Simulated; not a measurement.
All numbers below come from DFT PBE, scalar-relativistic, plane waves, PAW. Several structures of CuHg₃ were relaxed, and the powder pattern of one of them was computed from 10° to 70° in 2θ (λ = 1.5406 Å; lines under 1 % are left out).

Cu Kα1 powder pattern (kinematic, no thermal factors).
2θ (°) (relative intensity): 17.33 (5), 21.91 (7), 26.78 (18), 27.52 (2), 30.67 (100), 32.07 (80), 34.49 (83), 35.08 (3), 35.16 (64), 37.67 (68), 37.74 (65), 38.77 (8), 43.25 (12), 43.45 (8), 44.49 (20), 44.67 (10), 44.74 (8), 45.45 (18), 49.79 (17), 51.78 (4), 53.75 (2), 54.12 (7), 54.75 (27), 54.81 (8), 55.17 (12), 55.63 (24), 56.80 (8), 58.28 (4), 58.62 (3), 58.89 (7), 59.63 (4), 59.83 (7), 60.85 (9), 61.05 (16), 61.38 (6), 62.74 (2), 63.11 (4), 63.88 (10), 64.13 (26), 67.08 (3), 67.13 (20), 67.46 (8), 68.17 (10), 68.19 (1), 69.51 (4)

Problem. Which structure gives it?
A.

Space group Pm-3n (No. 223). a = 5.564 Å, b = 5.564 Å, c = 5.564 Å, α = 90.00°, β = 90.00°, γ = 90.00°
```tsv
atom	site	symmetry	x	y	z
Cu	2a	m-3.	0.0000	0.0000	0.0000
Hg	6c	-4m.2	0.0000	0.5000	0.2500
```

B.

Space group Pm-3m (No. 221). a = 4.368 Å, b = 4.368 Å, c = 4.368 Å, α = 90.00°, β = 90.00°, γ = 90.00°
| atom | site | symmetry | x | y | z |
| --- | --- | --- | --- | --- | --- |
| Cu | 1b | m-3m | 0.5000 | 0.5000 | 0.5000 |
| Hg | 3d | 4/mm.m | 0.5000 | 0.0000 | 0.0000 |

C.

Space group Cmc2_1 (No. 36). a = 8.324 Å, b = 6.478 Å, c = 6.654 Å, α = 90.00°, β = 90.00°, γ = 90.00°
```tsv
atom	site	symmetry	x	y	z
Cu	4a	m..	0.5000	0.8096	0.0411
Hg	8b	1	0.6879	0.8743	0.6653
Hg	4a	m..	0.5000	0.5647	0.3776
```

Solution. C. Its strongest line, at 2θ = 30.67°, has d = λ/(2 sin θ) = 2.912 Å and is the (0 2 1) reflection of the conventional Cmc2_1 cell with a = 8.324 Å, b = 6.478 Å, c = 6.654 Å. The others have their strongest lines at 36.1° (A); 35.6° (B).

The cells needn't be stable.
